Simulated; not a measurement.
BaCaSe2, ordered on the rocksalt lattice (R-3m) with 4 atoms a cell, relaxed with r2SCAN in a plane-wave code. It is trigonal, R-3m (No. 166); conventional cell a = 4.442 Å, c = 21.889 Å, 31.16 Å³ an atom. Around Ca lie 6 Se at 3.04 Å; around Ba lie 6 Se at 3.26 Å; around Se lie 3 Ca at 3.04 Å and 3 Ba at 3.26 Å.

The axes x, y and z are those of this cell:
```xyz
4
Lattice="2.2208 1.2822 7.2963 -2.2208 1.2822 7.2963 0.0000 -2.5643 7.2963" Properties=species:S:1:pos:R:3 pbc="T T T"
Ca    2.2208    1.2822    7.2963
Ba    0.0000    0.0000   10.9445
Se    0.0000    0.0000    5.6648
Se    0.0000    0.0000   16.2242
```

Unstrained: The PBE gap is indirect, 1.886 eV (Γ to F), below the direct gap of 2.424 eV at F. The r2SCAN gap is indirect, 2.284 eV (Γ to F), below the direct gap of 2.829 eV at F. With HSE06 the valence top lies at Γ and the conduction bottom at F, 2.732 eV higher; the smallest vertical gap, at F, is 3.337 eV. Meshes: PBE 6×6×6, r2SCAN 6×6×6, HSE06 4×4×4. Strains are changes of length per length, and xy shears are angles. After each strain the atoms were relaxed again with r2SCAN within the symmetry that the strain leaves, so tilts or polar shifts that break it weren't tested; points keep the names that they have in the unstrained zone. These are computed values for a spin-unpolarised cell that may be hypothetical; none is a measurement.

Task: Apply xy shear, engineering strain (angle) -1.43 %. How far does the gap move, against the unstrained cell?

Result: PBE: the gap goes from 1.886 to 1.884 eV (-0.002 eV); with r2SCAN the top three valence levels at Γ, grouped 1+2 from the top over 80 meV, become 1+1+1 over 102 meV. r2SCAN: the gap goes from 2.284 to 2.280 eV (-0.004 eV). HSE06: the gap goes from 2.732 to 2.728 eV (-0.004 eV). The r2SCAN energy rises by 0.5 meV an atom.

Task: Estimate what biaxial +1.41 % in x and y, z held does to the gap.

Result: PBE: the gap goes from 1.886 to 1.918 eV (+0.032 eV); with r2SCAN the top three valence levels at Γ, grouped 1+2 from the top over 80 meV, become 1+2 over 127 meV. r2SCAN: the gap goes from 2.284 to 2.315 eV (+0.031 eV). The r2SCAN energy rises by 3.8 meV an atom.

The runs are scalar-relativistic, without spin-orbit coupling.

The splittings at Γ are without spin-orbit coupling, which regroups them where it is of like size or larger.

Wall time of the runs with 4 atoms in the input: PBE single point (2 runs), 3.2 to 10 s each on 4 threads; r2SCAN single point (3 runs), 6.5 to 22 s each on 2 to 4 threads; PBE band structure, 18 s on 2 threads; PBE relaxation, 46 s on 2 threads; r2SCAN relaxation, 58 s on 2 threads; HSE06 single point (2 runs), 2.3 to 6.1 min each on 2 to 4 threads. They ran on Arm Neoverse N1 (where recorded). Launch command of the longest: `dft run input.yaml --threads 2 --pin off --max-ram 2211MiB --backend cpu --events-out ev --progress --plain --runs-dir out`. The times give a sense of scale, and aren't a controlled comparison. Some hosts were shared, so the times are rough. The program was a development build.
